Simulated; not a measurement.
2 distorted cells of Bi, built from the fcc lattice (four-atom cell). Computed with DFT, PBE, all-electron full-potential LAPW, scalar-relativistic valence, Dirac core shells, point nucleus in a development build. Brillouin zone: 2×2×2 (shift 0.5, 0.5, 0.5 mesh steps), Fermi–Dirac smearing of 0.15 eV; a denser mesh would shift the values. For a metal, stress, forces and moments on so few k-points can be far from the converged ones. The run is spin-unpolarised.

Task: Order these from lowest to highest E − TS per atom, as computed on this mesh.
A.
33.63 Å³ an atom
```xyz
4
Lattice="5.0823 -0.1573 -0.0567 -0.1573 5.0566 0.1255 -0.0567 0.1255 5.2434" Properties=species:S:1:pos:R:3 pbc="T T T"
Bi    0.8237    3.4269    0.9865
Bi    0.5067    5.8568    3.9055
Bi    3.1535    3.6001    3.3558
Bi    3.0556    6.1500    0.7431
```
B.
32.71 Å³ an atom
```xyz
4
Lattice="5.0115 0.0059 -0.0598 0.0059 5.0366 -0.0904 -0.0598 -0.0904 5.1866" Properties=species:S:1:pos:R:3 pbc="T T T"
Bi    4.3514    1.2766    2.2429
Bi    3.7340    3.0751    4.9032
Bi    7.1503    1.2358    4.9725
Bi    6.8801    3.5822    2.3177
```

Result: A (lowest), B (+0.44 eV an atom).

From the lowest up, pressure and r.m.s. force: 1.1 GPa, 0.36 eV/Å; 11.2 GPa, 5.98 eV/Å.
